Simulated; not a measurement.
# TiTe (F-43m): single point with PBE

Aim: the single point of TiTe with PBE.

Everything below comes from runs of the program. Logs are shortened: lines on timing, memory, paths and dates and some standing lists are left out, and cuts for length are marked.

**1. The crystal as given**

Symmetry: F-43m, No. 216, cubic system. Conventional cell: a = 6.621 Å, b = 6.621 Å, c = 6.621 Å, α = 90.00°, β = 90.00°, γ = 90.00°. Ti (site symmetry -43m) is surrounded by 4 Te at 2.87 Å. Te (site symmetry -43m) has 4 Ti at 2.87 Å as nearest neighbours.

The cell comes from a database or a generator and needn't be the stable form of this composition.

**2. Single point, PBE, collinear spin, program default start**

input.yaml reads:

```yaml
crystal:
  lattice:
    - [0.0, 3.31059896, 3.31059896]
    - [3.31059896, 0.0, 3.31059896]
    - [3.31059896, 3.31059896, 0.0]
  atoms:
    - { symbol: Ti, position: [0.0, 0.0, 0.0] }
    - { symbol: Te, position: [0.25, 0.25, 0.25] }
hamiltonian:
  xc: pbe
  pseudopotentials: { kind: paw }
magnetization:
  spin_polarized: true
  initial_magnetization: 0.0
  spin_locking: { lock_magnetization: hard }
kpoints:
  mp_grid: { grid: [5, 5, 5] }
scf:
  occupations: { method: gaussian, width: 0.05 }
output:
  forces: true
  stress: true
  eigenvalues: true
```

Potentials or basis: built-in PAW.

On the command line:

```bash
$ dft run input.yaml --threads 2 --pin off --max-ram 5632MiB --backend cpu --events-out ev --progress --plain --runs-dir out
```

The log of the run:

```text
Warning: output.stress: scf.convergence.dr2_threshold = 1e-7 eV (the SCF's general default) is looser than the 2e-10 eV advised for a printed stress (1e-10 eV for each atom of the cell: 2). What an SCF threshold leaves in a stress goes as its square root, and in the free energy as the threshold itself, and one threshold admits the most on a small cell: of the crystals measured, under no hybrid functional and no lock of the moments, on runs that ended without the residual-converged pass, on stresses that held no estimate of that error, the worst erred by over 100 MPa in a component at 1e-7 eV an atom and by under 5 at 1e-10. Set scf.convergence.dr2_threshold to 2e-10 eV or tighter. The threshold is an SCF's pass mark: one that does not reach it within its budget of iterations ends unconverged, or closes short of it on a stop that the run arms, and scf.convergence.dr2_threshold's page says what that costs each kind of run
Warning: RAYON_NUM_THREADS=2 ignored (pool sized by the plan → 2); use --threads N
Engine: dft, aarch64-unknown-linux-gnu
Pseudopotentials: kind: paw
Pseudopotential: Ti, paw, valence charge 12, recommended cutoff 420 eV (normal), Ti.paw
Pseudopotential: Te, paw, valence charge 16, recommended cutoff 420 eV (normal), Te.paw
Functional definition: PBE
  parameter kappa = 0.804
  parameter beta = 0.06672455060314922
  exchange = pbe_x(kappa = kappa, mu = beta*pi^2/3)
  correlation = pbe_c(beta = beta)
Crystal: 2 atoms, lattice volume = 72.569 Å³
Basis set: ecut = 420 eV, 1411 PW (Γ), exchange–correlation on 64×64×64 points (8 copies of the dense FFT grid, shifted against one another)
Bands: 18, of which v1, the nominal top of the filled ones, is band 14 counted from 1 (13 counted from 0)
Symmetry: 24 space group operations
Space group: F-43m (ITA 216), of the structure as read, at distance tolerance 4.2e-5 Å
k-points: 10 of 125 (time reversal used)
Non-local potential: Ti, projectors of the file, l = 0: 3, l = 1: 2, l = 2: 3, l = 3: 1
Non-local potential: Te, projectors of the file, l = 0: 2, l = 1: 2, l = 2: 2, l = 3: 2
PAW form: soft (Blöchl's): semilocal exchange-correlation on the pseudo side does not see the compensation charge
PAW one-centre angular grid: Ti, 590 points (default); XC on 64 Gauss nodes
PAW one-centre angular grid: Te, 590 points (default); XC on 64 Gauss nodes
Initial density: superposition of atomic densities (chi_scale 0.1, normalization cell, long waves kept (reshape's long-wave potential 0.00 eV rms))
Initial wavefunctions: pseudopotential atomic-orbital guess
Functional: x = pbe(κ = 0.804, μ = 0.2195149727645171), c = pbe(β = 0.06672455060314922)
SCF iter   1: F=—  HF=-9480.133949 eV  |F-HF|=—  |Δ(HF+E_count)|=         —  Δρ=3.01e-2 (↑3.01e-2 ↓3.01e-2)  dr2=4.56e0  dr2_m=0.00e0  M=0.000 μB ∫|m|=0.000 μB  β_m=0.30  ethr=3.10e-3  ⟨swp⟩=6.0  Hψ=890  notcnv=0
preconditioner: auto → Kerker (q_TF=auto, 2.328 Å⁻¹)  [metal: Δε(μ)=0.043 eV  Ē_g=4.201 eV  σ=0.050 eV  W_gap=0.44  n_scr=14 (ndim 8)  ℏωp=13.8 eV  f_vac=0.022  D(μ)=9.42/eV (n_scr^D=136)]
spin=Collinear: Kerker preconditioning applied to the charge; magnetization (m = ρ↑ − ρ↓) channel mixes plain (no charge-response kernel on spin).
SCF iter   2: F=—  HF=-9479.523201 eV  |F-HF|=—  |Δ(HF+E_count)|=   6.11e-1  Δρ=9.82e-3 (↑9.82e-3 ↓9.82e-3)  dr2=3.72e-1  dr2_m=0.00e0  M=0.000 μB ∫|m|=0.000 μB  β_m=0.34  ethr=3.10e-3  ⟨swp⟩=3.8  Hψ=440  notcnv=0
preconditioner: auto → none  [insulator: Δε(μ)=0.068 eV  Ē_g=4.843 eV  σ=0.050 eV  W_gap=0.61  n_scr=14 (ndim 8)  ℏωp=13.8 eV  f_vac=0.019  D(μ)=5.87/eV (n_scr^D=64)  ε∞_Penn≈9.1]
SCF iter   3: F=—  HF=-9479.469503 eV  |F-HF|=—  |Δ(HF+E_count)|=   5.37e-2  Δρ=5.43e-3 (↑5.43e-3 ↓5.43e-3)  dr2=7.23e-2  dr2_m=0.00e0  M=0.000 μB ∫|m|=0.000 μB  β_m=0.57  ethr=1.33e-3  ⟨swp⟩=2.0  Hψ=266  notcnv=0
SCF iter   4: F=—  HF=-9479.466696 eV  |F-HF|=—  |Δ(HF+E_count)|=   2.81e-3  Δρ=1.25e-3 (↑1.25e-3 ↓1.25e-3)  dr2=6.83e-3  dr2_m=0.00e0  M=0.000 μB ∫|m|=0.000 μB  β_m=0.60  ethr=2.58e-4  ⟨swp⟩=2.3  Hψ=278  notcnv=0
SCF iter   5: F=—  HF=-9479.466291 eV  |F-HF|=—  |Δ(HF+E_count)|=   4.04e-4  Δρ=2.90e-4 (↑2.90e-4 ↓2.90e-4)  dr2=3.63e-4  dr2_m=0.00e0  M=0.000 μB ∫|m|=0.000 μB  β_m=0.73  ethr=2.44e-5  ⟨swp⟩=2.1  Hψ=238  notcnv=0
SCF iter   6: F=—  HF=-9479.466323 eV  |F-HF|=—  |Δ(HF+E_count)|=   3.19e-5  Δρ=1.60e-4 (↑1.60e-4 ↓1.60e-4)  dr2=1.27e-4  dr2_m=0.00e0  M=0.000 μB ∫|m|=0.000 μB  β_m=0.68  ethr=1.29e-6  ⟨swp⟩=2.0  Hψ=229  notcnv=0
SCF iter   7: F=—  HF=-9479.466302 eV  |F-HF|=—  |Δ(HF+E_count)|=   2.12e-5  Δρ=5.89e-5 (↑5.89e-5 ↓5.89e-5)  dr2=1.58e-5  dr2_m=0.00e0  M=0.000 μB ∫|m|=0.000 μB  β_m=0.81  ethr=4.53e-7  ⟨swp⟩=1.8  Hψ=189  notcnv=0
SCF iter   8: F=—  HF=-9479.466304 eV  |F-HF|=—  |Δ(HF+E_count)|=   2.36e-6  Δρ=9.66e-6 (↑9.66e-6 ↓9.66e-6)  dr2=4.56e-7  dr2_m=0.00e0  M=0.000 μB ∫|m|=0.000 μB  β_m=0.91  ethr=5.63e-8  ⟨swp⟩=1.9  Hψ=193  notcnv=0
SCF iter   9: F=-9479.466304 eV  HF=-9479.466304 eV  |F-HF|=4.91e-11  |Δ(HF+E_count)|=   6.44e-8  Δρ=4.63e-7 (↑4.63e-7 ↓4.63e-7)  dr2=3.10e-10  dr2_m=0.00e0  M=0.000 μB ∫|m|=0.000 μB  ethr=3.57e-10  ⟨swp⟩=5.5  Hψ=729  notcnv=0
SCF 1 converged in 9 iterations: F = -9479.466304 eV  dr2 = 3.10e-10
Symmetry: 8 space group operations
k-points: 18 of 125 (time reversal used)
Initial density: read from a saved state, or passed on in memory by an earlier SCF of this step, an earlier step, the calling program or the single point that the run made first
Initial wavefunctions: those read from a saved state, or passed on in memory by an earlier step or the calling program
iter 1 solved again at ethr=1.11e-12 eV; its pass at ethr=3.57e-6 eV (dr2=3.11e-10 eV) is discarded
SCF iter   1: F=—  HF=-9479.466304 eV  |F-HF|=—  |Δ(HF+E_count)|=         —  Δρ=4.64e-7 (↑4.64e-7 ↓4.64e-7)  dr2=3.11e-10  dr2_m=0.00e0  M=0.000 μB ∫|m|=0.000 μB  ethr=1.11e-12  ⟨swp⟩=1.0  Hψ=4094  notcnv=0
preconditioner: auto → none  [insulator: Δε(μ)=0.080 eV  Ē_g=5.039 eV  σ=0.050 eV  W_gap=0.67  n_scr=14 (ndim 8)  ℏωp=13.8 eV  f_vac=0.048  D(μ)=5.22/eV (n_scr^D=58)  ε∞_Penn≈8.5]
SCF iter   2: F=—  HF=-9479.490573 eV  |F-HF|=—  |Δ(HF+E_count)|=   2.43e-2  Δρ=1.62e-3 (↑1.62e-3 ↓1.40e-3)  dr2=5.72e-3  dr2_m=3.93e-4  M=-0.000 μB ∫|m|=0.545 μB  ethr=3.57e-6  ⟨swp⟩=1.0  Hψ=4098  notcnv=0
preconditioner: auto → Kerker (q_TF=auto, 2.328 Å⁻¹)  [metal: Δε(μ)=0.018 eV  Ē_g=5.200 eV  σ=0.050 eV  W_gap=0.21  n_scr=14 (ndim 8)  ℏωp=13.8 eV  f_vac=0.060  D(μ)=8.36/eV (n_scr^D=112)]
spin=Collinear: Kerker preconditioning applied to the charge; magnetization (m = ρ↑ − ρ↓) channel mixes plain (no charge-response kernel on spin).
SCF iter   3: F=—  HF=-9479.494123 eV  |F-HF|=—  |Δ(HF+E_count)|=   3.55e-3  Δρ=5.79e-4 (↑5.19e-4 ↓5.79e-4)  dr2=7.59e-4  dr2_m=7.38e-6  M=0.000 μB ∫|m|=0.670 μB  ethr=3.57e-6  ⟨swp⟩=1.0  Hψ=2088  notcnv=0
SCF iter   4: F=—  HF=-9479.493918 eV  |F-HF|=—  |Δ(HF+E_count)|=   2.04e-4  Δρ=3.58e-5 (↑3.58e-5 ↓2.20e-5)  dr2=8.36e-7  dr2_m=4.19e-7  M=0.000 μB ∫|m|=0.667 μB  ethr=3.32e-6  ⟨swp⟩=1.0  Hψ=1574  notcnv=0
SCF iter   5: F=—  HF=-9479.493921 eV  |F-HF|=—  |Δ(HF+E_count)|=   2.73e-6  Δρ=5.71e-6 (↑4.91e-6 ↓5.71e-6)  dr2=9.25e-8  dr2_m=9.84e-9  M=-0.000 μB ∫|m|=0.667 μB  ethr=3.57e-10  ⟨swp⟩=2.0  Hψ=2134  notcnv=0
SCF iter   6: F=-9479.493921 eV  HF=-9479.493921 eV  |F-HF|=7.30e-9  |Δ(HF+E_count)|=   8.08e-8  Δρ=1.40e-6 (↑1.40e-6 ↓1.16e-6)  dr2=8.81e-9  dr2_m=2.56e-10  M=0.000 μB ∫|m|=0.667 μB  ethr=3.57e-10  ⟨swp⟩=1.1  Hψ=1753  notcnv=0
SCF iter   7: F=-9479.493921 eV  HF=-9479.493921 eV  |F-HF|=7.37e-9  |Δ(HF+E_count)|=  4.00e-11  Δρ=1.40e-6 (↑1.40e-6 ↓1.16e-6)  dr2=8.84e-9  dr2_m=2.56e-10  M=0.000 μB ∫|m|=0.667 μB  ethr=3.15e-11  ⟨swp⟩=1.2  Hψ=2101  notcnv=0
SCF 2 converged in 7 iterations: F = -9479.493921 eV  dr2 = 8.84e-9
iter 1 solved again at ethr=3.15e-11 eV; its pass at ethr=3.10e-3 eV (dr2=8.83e-9 eV) is discarded
SCF iter   1: F=—  HF=-9479.493921 eV  |F-HF|=—  |Δ(HF+E_count)|=         —  Δρ=1.40e-6 (↑1.40e-6 ↓1.16e-6)  dr2=8.84e-9  dr2_m=2.56e-10  M=0.000 μB ∫|m|=0.667 μB  β_m=0.30  ethr=3.15e-11  ⟨swp⟩=1.1  Hψ=3184  notcnv=0
preconditioner: auto → Kerker (q_TF=auto, 2.328 Å⁻¹)  [metal: Δε(μ)=0.042 eV  Ē_g=5.257 eV  σ=0.050 eV  W_gap=0.39  n_scr=14 (ndim 8)  ℏωp=13.8 eV  f_vac=0.067  D(μ)=8.05/eV (n_scr^D=112)]
spin=Collinear: Kerker preconditioning applied to the charge; magnetization (m = ρ↑ − ρ↓) channel mixes plain (no charge-response kernel on spin).
SCF iter   2: F=-9479.493921 eV  HF=-9479.493921 eV  |F-HF|=2.05e-9  |Δ(HF+E_count)|=   1.13e-9  Δρ=9.12e-7 (↑8.25e-7 ↓9.12e-7)  dr2=3.27e-9  dr2_m=1.87e-10  M=0.000 μB ∫|m|=0.667 μB  ethr=3.15e-11  ⟨swp⟩=3.0  Hψ=1449  notcnv=0
SCF 3 converged in 2 iterations: F = -9479.493921 eV  dr2 = 3.27e-9
SCF converged after 2 iterations
Stability checked in part: among states of this total moment the SCF's own minimisation did not find this state unstable. No probe was made; neither looks for a lower state of another moment (fixed_total_moment; see scf.lower_state_search)
Magnetization: 0.0000 μB (14.0000 up, 14.0000 down)
Absolute magnetization: 0.7819 μB (∫|ρ↑−ρ↓|, with the PAW one-centre terms)
Spin contamination: 0.5505 ħ² per cell (⟨S²⟩ above its minimum at these occupations)
Per-site moments (μB) at R_I (Å): [(-0.007800971192179705, 1.1826634054547165), (-7.996640864289181e-5, 1.1826634054547165)]
Free energy (F): -9479.493921 eV
Harris-Foulkes:  -9479.493921 eV  (|F-HF|=2.05e-9)
Internal energy: -9479.483860 eV  (E = F + TS)
E sigma→0 (E₀):  -9479.488891 eV
Entropy (-TS):   -0.010061 eV (-5.031 meV/atom)
Fermi energy:    6.741557 (↑ 6.743766, ↓ 6.740984) eV
--- Per-component energies (eV) ---
  E_band       = -543.381526
  E_kinetic    = 448.348369
  E_local      = -2822.312983  (includes V_loc(G=0)·N_el)
  E_nonlocal   = -297.964709
  E_hartree    = 1452.214407
  E_xc         = -218.592171
  E_vxc        = -221.841046  (∫ρ·V_xc dr)
  E_paw        = -5712.109396  (= ΣΔE_a)
  E_vpaw       = -554.042607  (= ΣTr[D̂ρ^β])
  E_aug_tail   = -0.000062  (compensation charges beyond the density's cutoff)
  E_ewald      = -2329.067316
  E_smearing   = -0.010061  (= −TS)
  E_closure    = 0.000000  (closes the sum)
  Σ components = -9479.493921   (vs F -9479.493921, Δ=0.00e0)
--- Forces (eV/Å), atoms counted from 1 ---
  atom   1  Ti     0.00000000     0.00000000     0.00000000
  atom   2  Te     0.00000000     0.00000000     0.00000000
  max |Σ_I F_I| component: 6.16e-17 eV/Å
--- Stress (GPa, compression-positive) ---
       -5.405680       0.000000       0.000000
        0.000000      -5.375560      -0.000000
        0.000000      -0.000000      -5.375560
  P = ⅓ Tr σ = -5.3856 GPa (-53.856 kbar)
--- Band table (eV; the first three rows and the last of 36) ---
  k-point 0 ↑: bands = ["-50.8109", "-30.3561", "-30.3547", "-30.3547", "-30.3436", "-30.3411", "-27.3599", "-26.9504", "-26.9504", "-5.0819", "3.8477", "3.9087", "3.9087", "6.6232", "7.4011", "7.7317", "9.0719", "9.1863"]
  k-point 1 ↑: bands = ["-50.8109", "-30.3556", "-30.3544", "-30.3538", "-30.3436", "-30.3411", "-27.3613", "-26.9525", "-26.9509", "-4.9459", "3.2494", "3.8908", "3.9396", "6.6089", "7.3312", "8.0205", "8.7653", "8.8704"]
  k-point 2 ↑: bands = ["-50.8108", "-30.3549", "-30.3539", "-30.3522", "-30.3436", "-30.3411", "-27.3635", "-26.9559", "-26.9518", "-4.7059", "2.4634", "3.9112", "3.9796", "6.7184", "7.2042", "7.3895", "8.1932", "8.3505"]
  k-point 17 ↓: bands = ["-50.8162", "-30.3544", "-30.3530", "-30.3519", "-30.3432", "-30.3415", "-27.2350", "-27.2311", "-26.8251", "-4.5615", "2.7481", "3.3107", "3.8362", "6.5035", "6.7416", "7.4881", "7.6152", "7.9065"]
```

It took 19 s on 2 threads of Arm Neoverse V1, shared host; peak memory 0.41 GiB.

Results:

```yaml
Free_energy: -9479.4939 eV
Pressure: -5.4 GPa
Net_moment: 0.00 μB per cell
Absolute_moment: 0.78 μB per cell
```

Caveat: the total moment is fixed, so each spin has its own Fermi level; the thresholds are loose for stress.
